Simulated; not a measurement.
Theory: DFT PBE, scalar-relativistic, plane waves, PAW. All cells share a 420 eV cutoff and Γ-centred k meshes spaced at most about 0.3 Å⁻¹ (about 0.25 or finer for metals, 2π included). No spin polarisation in the final relaxations.

Temperature and zero-point effects are left out. All come from trial cells, and lower structures may exist.

Task: These unrelaxed guesses for GeW₃ are each relaxed within their symmetry. Order them by the energy at which they end, lowest first.
A.

```
Ge W
1.0
     4.00735    0.00000    0.00000
     0.00000    4.00735    0.00000
     0.00000    0.00000    4.00735
Ge W
1 3
Direct
  0.00000 0.00000 0.00000
  0.00000 0.50000 0.50000
  0.50000 0.00000 0.50000
  0.50000 0.50000 0.00000
```

B.

```
Ge W
1.0
     0.00000    3.24771    3.24771
     3.24771    0.00000    3.24771
     3.24771    3.24771    0.00000
Ge W
1 3
Direct
  0.50000 0.50000 0.50000
  0.25000 0.25000 0.25000
  0.00000 0.00000 0.00000
  0.75000 0.75000 0.75000
```

C.

```
Ge W
1.0
     4.61899    0.00000    0.00000
     0.00000    4.61899    0.00000
     0.00000    0.00000    3.95435
Ge W
1 3
Direct
  0.50000 0.50000 0.50000
  0.00000 0.50000 0.50000
  0.50000 0.00000 0.50000
  0.00000 0.00000 0.00000
```

D.

```
Ge W
1.0
     5.84657    0.00000    0.00000
    -2.92328    5.06328    0.00000
     0.00000    0.00000    4.48237
Ge W
2 6
Direct
  0.33333 0.66667 0.25000
  0.66667 0.33333 0.75000
  0.83300 0.66600 0.25000
  0.16700 0.83300 0.75000
  0.33400 0.16700 0.25000
  0.16700 0.33400 0.75000
  0.83300 0.16700 0.25000
  0.66600 0.83300 0.75000
```

Result: D (ends in P6_3/mmc, Ni3Sn (D0_19) type, 0 meV/atom), B (ends in Fm-3m, BiF3 (D0_3) type, 93 meV/atom), A (ends in Pm-3m, Cu3Au (L1_2) type, 139 meV/atom), C (ends in P4/mmm, 0.57 eV/atom). Even the lowest end lies +0.29 eV/atom against the elements.

Spin–orbit coupling, which can matter for W, is left out. Cells relaxed within their symmetry can be saddle points. Some candidate types were left out of the draw beforehand, so a known form may be missing.

Timing: 4 of the runs behind this (PBE cell relaxation; inputs of 4 to 8 atoms) needed 69 s to 9.8 min of wall time each, on one thread of Intel Xeon at 2.5 GHz (Skylake/Cascade Lake). Launch command: `dft run input.yaml --threads 1 --pin off --max-ram 2560MiB --backend cpu --events-out ev --progress --plain --runs-dir out`. The hosts were shared, so the times are rough. The program was a development build.
